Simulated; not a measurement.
ZrP, 2 atoms in the cell. It takes space group Cmm2 (No. 35, orthorhombic). The conventional cell has a = 3.985 Å, b = 6.715 Å, c = 3.290 Å, α = 90.00°, β = 90.00°, γ = 90.00°. Zr (site symmetry mm2) is surrounded by 2 P at 1.63 to 1.66 Å. Around P (site symmetry mm2) lie 2 Zr at 1.63 to 1.66 Å. The cell was built by a generator and needn't be a form met in nature.

```yaml
Program: an electronic-structure code
Task: band structure
Functional: PBE
Potentials_or_basis: built-in PAW
Cutoff: "420 eV (not typed: the program's choice for these potentials)"
k_mesh: 8 × 8 × 8
Occupations: fermi-dirac, width 0.05 eV
Spin: no spin polarisation
Path: "[[\"G\", \"X\", \"S\", \"R\", \"A\", \"Z\", \"G\", \"Y\", \"X1\", \"A1\", \"T\", \"Y\"], [\"Z\", \"T\"]]"
Points_for_each_segment_of_the_path: 14
```

Potentials or basis: built-in PAW.

Command:

```sh
$ dft run input.yaml --threads 2 --pin off --max-ram 5632MiB --backend cpu --events-out ev --progress --plain --runs-dir out
```

Hardware: 2 threads of Arm Neoverse V2, with other jobs on the host.

**Question.** How long does it take, and how much memory?

**Answer.** Run time: 6.3 s on 2 threads of Arm Neoverse V2 (shared host), peak memory 0.39 GiB. Counts: scf iterations 8, plane waves 875, k points 105, bands 15.
